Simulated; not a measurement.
Input file:

```yaml
crystal:
  lattice:
    - [-2.990032, -3.354366, 3.441117]
    - [-2.990799, 3.327326, -3.468097]
    - [1.456048, -4.942161, -5.112208]
  atoms:
    - { symbol: Al, position: [0.6915717399, 0.6155440926, 0.6758472283] }
    - { symbol: Al, position: [0.7123027243, 0.1205832383, 0.6612421782] }
    - { symbol: Al, position: [0.218478116, 0.1453071997, 0.6839888611] }
    - { symbol: Al, position: [0.2980424625, 0.8769849392, 0.3198184152] }
    - { symbol: Al, position: [0.2971732199, 0.3813684768, 0.3389479992] }
    - { symbol: Al, position: [0.4987479592, 0.5006946044, 0.0148306942] }
    - { symbol: Ta, position: [0.1848699883, 0.6355141587, 0.6501837935] }
    - { symbol: Ta, position: [0.8092070502, 0.8685128272, 0.352961885] }
    - { symbol: Ta, position: [0.7922297626, 0.3584516656, 0.3215377902] }
    - { symbol: Ta, position: [0.9932972985, 0.4955312999, 0.9871052989] }
    - { symbol: Ta, position: [0.4983820588, 0.9933636515, 0.9829505891] }
    - { symbol: Ta, position: [0.002109891, 0.9996714719, 0.0134671926] }
basis:
  ecutwfc: 420
kpoints:
  mp_grid: { grid: [7, 7, 5] }
hamiltonian:
  xc: pbe
scf:
  occupations: { method: gaussian, width: 0.1 }
  n_extra_bands: 8
output:
  forces: true
  stress: true
  eigenvalues: true
  populations: true
  dos:
    method: { smearing: { sigma: 0.1, scheme: gaussian } }
    projected: true
    de: 0.02
  write_density: true
  write_potential: true
  elf: true
  volumetric_format: npy
```

Launched with
```bash
dft run input.yaml --threads 4 --pin off --max-ram 9216MiB --backend cpu --events-out ev --progress --plain --runs-dir out
```

Level of theory: DFT PBE, scalar-relativistic, plane waves, PAW.

From the run's log, abridged (iterations and final results):

```
SCF iter   1: F=—  HF=-62820.539536 eV  |F-HF|=—  |Δ(HF+E_count)|=         —  Δρ=4.34e-3  dr2=6.78e-2  ethr=1.77e-3  ⟨swp⟩=7.2  Hψ=29608  notcnv=0
SCF iter   2: F=—  HF=-62820.534561 eV  |F-HF|=—  |Δ(HF+E_count)|=   4.97e-3  Δρ=2.32e-3  dr2=1.07e-2  ethr=7.06e-5  ⟨swp⟩=2.0  Hψ=8447  notcnv=0
SCF iter   3: F=—  HF=-62820.533335 eV  |F-HF|=—  |Δ(HF+E_count)|=   1.23e-3  Δρ=8.61e-4  dr2=2.07e-3  ethr=1.11e-5  ⟨swp⟩=2.4  Hψ=8782  notcnv=0
SCF iter   4: F=—  HF=-62820.533057 eV  |F-HF|=—  |Δ(HF+E_count)|=   2.78e-4  Δρ=1.68e-4  dr2=1.08e-4  ethr=2.16e-6  ⟨swp⟩=2.0  Hψ=8983  notcnv=0
SCF iter   5: F=—  HF=-62820.533043 eV  |F-HF|=—  |Δ(HF+E_count)|=   1.40e-5  Δρ=6.93e-5  dr2=1.27e-5  ethr=1.13e-7  ⟨swp⟩=2.0  Hψ=9483  notcnv=0
SCF iter   6: F=—  HF=-62820.533238 eV  |F-HF|=—  |Δ(HF+E_count)|=   1.95e-4  Δρ=1.58e-5  dr2=9.26e-7  ethr=1.32e-8  ⟨swp⟩=2.0  Hψ=9608  notcnv=0
SCF iter   7: F=-62820.533238 eV  HF=-62820.533238 eV  |F-HF|=4.14e-8  |Δ(HF+E_count)|=   1.52e-7  Δρ=4.35e-6  dr2=6.14e-8  ethr=1.04e-10  ⟨swp⟩=15.8  Hψ=50751  notcnv=0
SCF 1 converged in 7 iterations: F = -62820.533238 eV  dr2 = 6.14e-8
SCF converged after 7 iterations
Free energy (F): -62820.533238 eV
Harris-Foulkes:  -62820.533238 eV  (|F-HF|=4.14e-8)
Internal energy: -62820.503070 eV  (E = F + TS)
E sigma→0 (E₀):  -62820.518154 eV
Entropy (-TS):   -0.030167 eV (-2.514 meV/atom)
Fermi energy:    13.781824 eV
--- Per-component energies (eV) ---
  E_band       = -866.079991
  E_kinetic    = 2335.408133
  E_local      = -5590.701040  (includes V_loc(G=0)·N_el)
  E_nonlocal   = 150.120182
  E_hartree    = 2169.920570
  E_xc         = -1550.548995
  E_vxc        = -1399.849474  (∫ρ·V_xc dr)
  E_paw        = -53184.902742  (= ΣΔE_a)
  E_vpaw       = -700.899157  (= ΣTr[D̂ρ^β])
  E_aug_tail   = 0.000883  (compensation charges beyond the density's cutoff)
  E_ewald      = -7149.800063
  E_smearing   = -0.030167  (= −TS)
--- Forces (eV/Å), atoms counted from 1 ---
  atom   1  Al     0.00130340     0.01276674     0.01187671
  atom   2  Al    -0.01026559    -0.00653574    -0.00794512
  atom   3  Al    -0.01017878     0.01381018     0.01069122
  atom   4  Al    -0.02548094    -0.00298531    -0.00452093
  atom   5  Al    -0.00744953    -0.01278832     0.01064033
  atom   6  Al    -0.00053376    -0.02148862     0.01539805
  atom   7  Ta     0.01276736    -0.00795119    -0.03162032
  atom   8  Ta    -0.02758545    -0.00920622    -0.01719716
  atom   9  Ta     0.08454785     0.00656113     0.03189994
  atom  10  Ta     0.03034081     0.02466974    -0.02222512
  atom  11  Ta    -0.03163707    -0.01958785    -0.02850731
  atom  12  Ta    -0.01580881     0.02273818     0.03146147
--- Stress (GPa, compression-positive) ---
        0.065051      -0.021011      -0.135335
       -0.021011       0.175795       0.135928
       -0.135335       0.135928       0.008976
  P = ⅓ Tr σ = 0.0833 GPa (0.833 kbar)
--- Band table (eV; the first three rows and the last of 123) ---
  k-point 0: bands = ["-53.9484", "-53.8210", "-53.7381", "-53.6362", "-53.5988", "-53.5819", "-20.7620", "-20.6627", "-20.6247", "-20.5842", "-20.5765", "-20.5569", "-20.5164", "-20.4412", "-20.3866", "-20.2923", "-20.2667", "-20.1741", "-20.0639", "-19.9444", "-19.8320", "-19.7842", "-19.7238", "-19.6753", "3.9133", "6.8465", "7.0333", "8.3174", "8.9445", "9.1746", "9.6020", "9.7219", "9.8655", "10.1151", "10.6011", "10.8275", "11.0224", "11.4267", "11.6326", "11.8061", "11.9473", "12.1482", "12.3044", "12.5246", "12.6212", "13.3121", "13.3659", "13.7306", "13.9000", "14.4484", "14.8909", "14.9551", "15.2520", "15.5714", "15.7723", "15.8624"]
  k-point 1: bands = ["-53.9483", "-53.8210", "-53.7381", "-53.6366", "-53.5985", "-53.5818", "-20.7679", "-20.6605", "-20.6434", "-20.6015", "-20.5792", "-20.5592", "-20.5208", "-20.4216", "-20.3501", "-20.2975", "-20.2401", "-20.1746", "-20.0618", "-19.9464", "-19.8509", "-19.7882", "-19.7251", "-19.6798", "4.0521", "6.0340", "7.6414", "8.4813", "8.9493", "9.1382", "9.5375", "9.7438", "10.0694", "10.1476", "10.5430", "10.9315", "11.0980", "11.3904", "11.5957", "11.7694", "11.9558", "12.0680", "12.2823", "12.5179", "12.6170", "13.0598", "13.3744", "13.6411", "13.8725", "14.4011", "14.6587", "14.9406", "15.4512", "15.6162", "15.6922", "15.7977"]
  k-point 2: bands = ["-53.9482", "-53.8210", "-53.7381", "-53.6374", "-53.5980", "-53.5816", "-20.7816", "-20.6742", "-20.6552", "-20.6056", "-20.5763", "-20.5627", "-20.5218", "-20.4190", "-20.3228", "-20.3090", "-20.1774", "-20.1353", "-20.0629", "-19.9688", "-19.8933", "-19.7920", "-19.7266", "-19.6847", "4.4321", "5.2350", "7.8898", "8.7048", "8.9025", "9.2193", "9.5111", "9.8929", "10.0903", "10.4828", "10.7017", "10.8979", "11.0544", "11.2973", "11.4304", "11.7319", "11.9321", "12.0868", "12.2697", "12.3639", "12.6074", "13.0281", "13.2238", "13.5502", "13.6002", "14.2125", "14.6315", "14.9833", "15.3868", "15.7158", "15.8396", "15.8966"]
  k-point 122: bands = ["-53.9483", "-53.8200", "-53.7311", "-53.6380", "-53.6046", "-53.5825", "-20.6529", "-20.6340", "-20.6011", "-20.5756", "-20.5562", "-20.5164", "-20.4410", "-20.3856", "-20.3596", "-20.2953", "-20.2617", "-20.1692", "-20.1047", "-20.0579", "-19.9327", "-19.8549", "-19.7714", "-19.7425", "4.9560", "6.8457", "7.0031", "7.8279", "8.1968", "8.4734", "9.1632", "9.8832", "10.1554", "10.4036", "10.6627", "10.8657", "11.2231", "11.4705", "11.7765", "11.9019", "11.9995", "12.3131", "12.4884", "12.7245", "12.8203", "13.2563", "13.5003", "13.6953", "14.0921", "14.4129", "14.7254", "14.8141", "15.3999", "15.5148", "15.7807", "15.9234"]
--- Löwdin populations: 12 sites ---
  site symbol q [e]
     0     Al      3.0997
     1     Al      3.1651
     2     Al      3.0582
     3     Al      3.2183
     4     Al      3.1283
     5     Al      3.2446
     6     Ta     12.7627
     7     Ta     12.7574
     8     Ta     12.7546
     9     Ta     12.7332
    10     Ta     12.7186
    11     Ta     12.7467
  spilling = 0.006381 (of n_electrons = 96.000000)
```

The calculation finished and met its thresholds.

The run took 50 s on 4 threads of Arm Neoverse V1 (shared host), peak memory 1.2 GiB.

Spin–orbit coupling is left out, which can shift energies with elements as heavy as these.